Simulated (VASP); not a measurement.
# GaAs (F-43m) in VASP: a series of runs, part 2 of 2

VASP 6.6.1.

## Step 4: Relaxation of cell and atoms, PBEsol

The input, INCAR:

```
SYSTEM = GaAs
PREC = Accurate
ENCUT = 600
EDIFF = 1E-6
ISMEAR = 0
SIGMA = 0.03
LREAL = .False.
LASPH = .True.
NELM = 80
ALGO = Normal
ISIF = 3
LWAVE = .False.
LCHARG = .False.
GGA = PS
IBRION = 2
NSW = 90
EDIFFG = -0.01
```

The input, KPOINTS:

```
regular mesh
0
Gamma
  10 10 10
  0 0 0
```

The input, POSCAR:

```
GaAs
1.0
    0.0000000000      2.8268500000      2.8268500000
    2.8268500000      0.0000000000      2.8268500000
    2.8268500000      2.8268500000      0.0000000000
Ga As
1 1
Direct
    0.0000000000      0.0000000000      0.0000000000
    0.2500000000      0.2500000000      0.2500000000
```

Potentials or basis: VASP PAW PBE potentials, release 64 (Ga_d, As).

Launch:

```bash
$ cat potpaw_PBE.64/Ga_d/POTCAR potpaw_PBE.64/As/POTCAR > POTCAR
$ mpirun -np 1 vasp_std > vasp.out
```

OUTCAR:

```text
SYSTEM = GaAs
   PREC = Accurate
   ENCUT = 600
   EDIFF = 1E-6
   ISMEAR = 0
   LREAL = .False.
   LASPH = .True.
   NELM = 80
   ISIF = 3
   GGA = PS
   IBRION = 2
   NSW = 90
   EDIFFG = -0.01

 ion  position               nearest neighbor table
   1  0.000  0.000  0.000-   2 2.45   2 2.45   2 2.45   2 2.45
   2  0.250  0.250  0.250-   1 2.45   1 2.45   1 2.45   1 2.45

  LATTYP: Found a face centered cubic cell.
 ALAT       =     5.6537000000

  Lattice vectors:

 A1 = (   0.0000000000,   2.8268500000,   2.8268500000)
 A2 = (   2.8268500000,   0.0000000000,   2.8268500000)
 A3 = (   2.8268500000,   2.8268500000,   0.0000000000)

Analysis of symmetry for initial positions (statically):
=====================================================================
 Subroutine PRICEL returns:
 Original cell was already a primitive cell.

 Routine SETGRP: Setting up the symmetry group for a
 face centered cubic supercell.

 Subroutine GETGRP returns: Found 24 space group operations
 (whereof 24 operations were pure point group operations)
 out of a pool of 48 trial point group operations.

The static configuration has the point symmetry T_d .

Analysis of symmetry for dynamics (positions and initial velocities):
=====================================================================
 Subroutine PRICEL returns:
 Original cell was already a primitive cell.

 Routine SETGRP: Setting up the symmetry group for a
 face centered cubic supercell.

 Subroutine GETGRP returns: Found 24 space group operations
 (whereof 24 operations were pure point group operations)
 out of a pool of 48 trial point group operations.

The dynamic configuration has the point symmetry T_d .

 Subroutine INISYM returns: Found 24 space group operations
 (whereof 24 operations are pure point group operations),
 and found     1 'primitive' translations

----------------------------------------------------------------------------------------

                                     Primitive cell
[... 136 lines left out ...]
  ext. energy  EPLUGINS =         0.00000000
  ---------------------------------------------------
  free energy    TOTEN  =        -9.09121942 eV

  energy without entropy =       -9.09121942  energy(sigma->0) =       -9.09121942

------------------------ aborting loop because EDIFF is reached ----------------------------------------

  FORCE on cell =-STRESS in cart. coord.  units (eV):
  Direction    XX          YY          ZZ          XY          YZ          ZX
  --------------------------------------------------------------------------------------
  -------------------------------------------------------------------------------------
  Total        0.0926627      0.0926627      0.0926627      0.0000000     -0.0000000      0.0000000
  in kB        3.2860737      3.2860737      3.2860737      0.0000000     -0.0000000      0.0000000
  external PRESSURE =       3.2860737 kB  Pullay stress =       0.0000000 kB
[... 59 lines left out ...]
--------------------------------------- Ionic step        3  -------------------------------------------

 number of electron      18.0000010 magnetization

 Free energy of the ion-electron system (eV)
  ---------------------------------------------------
  ext. energy  EPLUGINS =         0.00000000
  ---------------------------------------------------
  free energy    TOTEN  =        -9.09145225 eV

  energy without entropy =       -9.09145225  energy(sigma->0) =       -9.09145225

 E-fermi :   3.9313     XC(G=0):  -9.7513

 val. band max:        3.7587646218   @ k =   0.0000   0.0000   0.0000
 cond. band min:       4.1788883316   @ k =   0.0000   0.0000   0.0000
 fundamental gap:      0.4201237098
 Fermi energy:         3.9313055123

 k-point     1 :       0.0000    0.0000    0.0000
  band No.  band energies     occupation
      1     -11.0068      2.00000
      2     -11.0068      2.00000
      3     -11.0068      2.00000
      4     -10.9280      2.00000
      5     -10.9280      2.00000
      6      -8.9588      2.00000
      7       3.7588      2.00000
      8       3.7588      2.00000
      9       3.7588      2.00000
     10       4.1789      0.00000
     11       7.4483      0.00000
     12       7.4483      0.00000
     13       7.4483      0.00000
[... 354 lines left out ...]
  band No.  band energies     occupation
      1     -11.0987      2.00000
      2     -10.9710      2.00000
      3     -10.9695      2.00000
      4     -10.9457      2.00000
      5     -10.9185      2.00000
      6      -7.2261      2.00000
      7      -1.9197      2.00000
      8       1.1627      2.00000
      9       1.5070      2.00000
     10       5.5208      0.00000
     11       6.5347      0.00000
     12      10.9738      0.00000
     13      11.6324      0.00000

 [... further k-points ...]

------------------------ aborting loop because EDIFF is reached ----------------------------------------

  FORCE on cell =-STRESS in cart. coord.  units (eV):
  Direction    XX          YY          ZZ          XY          YZ          ZX
  --------------------------------------------------------------------------------------
  -------------------------------------------------------------------------------------
  Total        0.0038439      0.0038439      0.0038439     -0.0000000      0.0000000     -0.0000000
  in kB        0.1356610      0.1356610      0.1356610     -0.0000000      0.0000000     -0.0000000
  external PRESSURE =       0.1356610 kB  Pullay stress =       0.0000000 kB
[... 17 lines left out ...]
  FREE ENERGIE OF THE ION-ELECTRON SYSTEM (eV)
  ---------------------------------------------------
  free  energy   TOTEN  =        -9.0914522499 eV

  energy  without entropy=       -9.0914522499  energy(sigma->0) =       -9.09145225

 reached required accuracy - stopping structural energy minimisation
```

OSZICAR:

```text
N       E                     dE             d eps       ncg     rms          rms(c)
DAV:   1     0.833888450575E+02    0.83389E+02   -0.98374E+03  1230   0.205E+03
DAV:   2    -0.248874474408E+01   -0.85878E+02   -0.82845E+02  1323   0.347E+02
DAV:   3    -0.917122822221E+01   -0.66825E+01   -0.66232E+01  1557   0.778E+01
[... 20 lines left out ...]
DAV:   2    -0.909156862117E+01    0.42455E-03   -0.78910E-04  1522   0.689E-01    0.613E-02
DAV:   3    -0.909146299406E+01    0.10563E-03   -0.13105E-04  1602   0.237E-01    0.136E-02
DAV:   4    -0.909145350108E+01    0.94930E-05   -0.12023E-05  1431   0.541E-02    0.461E-03
DAV:   5    -0.909145225390E+01    0.12472E-05   -0.74591E-07   611   0.141E-02    0.965E-04
DAV:   6    -0.909145224988E+01    0.40231E-08   -0.15676E-07   611   0.604E-03
   3 F= -.90914522E+01 E0= -.90914522E+01  d E =-.232830E-03
```

CONTCAR:

```text
GaAs
   1.00000000000000
     0.0000000000000000    2.8313993253284684    2.8313993253284684
     2.8313993253284684   -0.0000000000000000    2.8313993253284684
     2.8313993253284684    2.8313993253284684    0.0000000000000000
  Ga              As
     1     1
Direct
     0.0000000000000000    0.0000000000000000    0.0000000000000000
     0.2500000000000000    0.2500000000000000    0.2500000000000000

  0.00000000E+00  0.00000000E+00  0.00000000E+00
  0.00000000E+00  0.00000000E+00  0.00000000E+00
```

It took 27 s on 1 thread of Intel Xeon Platinum 8488C (Sapphire Rapids), shared host; peak memory 0.2 GiB.

Results:

```yaml
Free_energy: -9.0915 eV
Relaxed_volume: 22.70 Å³/atom
Relaxed_cell: a = 4.004 Å, b = 4.004 Å, c = 4.004 Å, α = 60.00°, β = 60.00°, γ = 60.00°
Space_group_after_relaxing_to_0.05_Å: F-43m (No. 216)
Energy_gained_by_relaxing: 0.1 meV/atom
Ionic_steps: 3
Pressure_after_relaxing: 0.0 GPa
Band_gap_on_the_k_mesh: 0.42 eV, direct
```

Step by step:
```
step  energy change (eV)  largest force (eV/Å)  pressure (GPa)  volume (Å³)
   1              0.0000                0.0000            0.33        45.18
   2             -0.0002                0.0000           -0.18        45.48
   3             -0.0002                0.0000            0.01        45.40
```

Final structure:
```
CELL_PARAMETERS angstrom
0.00000 2.83140 2.83140
2.83140 0.00000 2.83140
2.83140 2.83140 0.00000
ATOMIC_POSITIONS crystal
Ga 0.00000 0.00000 0.00000
As 0.25000 0.25000 0.25000
```

Caveat: the PAW data sets were made with another functional, which shifts forces and pressure a little. A k mesh can miss the band edges.
